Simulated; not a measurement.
Strain and the gap of InP (zincblende)

InP built on the zincblende prototype, relaxed with r2SCAN. It is cubic, F-43m (No. 216); conventional cell a = 5.908 Å, 25.77 Å³ an atom. Around In lie 4 P at 2.56 Å; around P lie 4 In at 2.56 Å.

The axes x, y and z are those of this cell:
```
In P
1.0
     0.00000    2.95379    2.95379
     2.95379    0.00000    2.95379
     2.95379    2.95379    0.00000
In P
1 1
Cartesian
  0.0000 0.0000 0.0000
  1.4769 1.4769 1.4769
```

Unstrained: With PBE the gap is 0.586 eV and direct, at Γ. The r2SCAN gap is direct at Γ: 1.026 eV. The HSE06 gap is direct at Γ: 1.357 eV. Meshes: PBE 8×8×8, r2SCAN 8×8×8, HSE06 6×6×6. Strains are changes of length per length. After each strain the atoms were relaxed again with r2SCAN within the symmetry that the strain leaves, so tilts or polar shifts that break it weren't tested; points keep the names that they have in the unstrained zone. Calculated for a static, non-magnetic cell.

Changes of the least gap in eV (an overlap counts as a negative gap):
```tsv
strain	volume change (%)	space group	PBE	r2SCAN	HSE06	energy rise, r2SCAN (meV/atom)
biaxial -0.64 % in x and y, z held	-1.3	I-4m2	+0.059	+0.064	+0.068	1.0
uniaxial -1.87 % along [111]	-1.9	R3m	+0.015	+0.017	+0.022	3.6
isotropic +3.69 % on every length	+11.5	F-43m	-0.586	-0.633	-0.674	59.5
```

Biaxial -0.64 % in x and y, z held. HSE06: the gap goes from 1.357 to 1.425 eV (+0.068 eV); with r2SCAN the top three valence levels at Γ, degenerate before, become 2+1 from the top over 32 meV. Stress change with r2SCAN, compression positive: xx +1.00, yy +1.00, zz +0.71 GPa.

Uniaxial -1.87 % along [111], other directions held. HSE06: the gap goes from 1.357 to 1.379 eV (+0.022 eV); with r2SCAN the top three valence levels at Γ, degenerate before, become 1+2 from the top over 127 meV. Stress change with r2SCAN, compression positive: xx +1.34, yy +1.34, zz +1.34, xy +0.56, xz +0.56, yz +0.56 GPa.

Isotropic +3.69 % on every length. PBE: gap 0.59 before, 0 after (eV); it has closed. HSE06: the gap goes from 1.357 to 0.683 eV (-0.674 eV). Stress change with r2SCAN, compression positive: xx -5.77, yy -5.77, zz -5.77 GPa. For HSE06, dE_g/d ln V = -6.2 eV over this step.

Spin-orbit coupling is left out, which matters wherever the heavy atoms make up the band edges.

The meshes of the hybrids are coarse, so their gaps aren't converged to the digits shown.

The splittings at Γ are without spin-orbit coupling, which regroups them where it is of like size or larger.

Wall time of the runs with 2 atoms in the input: PBE single point (4 runs), 1 to 2.8 s each; r2SCAN single point (4 runs), 2.4 to 5.7 s each; HSE06 single point (4 runs), 35 s to 1.9 min each. They ran on 4 threads of Intel Xeon at 2.5 GHz (Skylake/Cascade Lake), where recorded. Launch command of the longest: `dft run input.yaml --threads 4 --pin off --max-ram 4608MiB --backend cpu --events-out ev --progress --plain --runs-dir out`. Each time covers all that its run computed. Some hosts were shared, so the times are rough. The program was a development build.
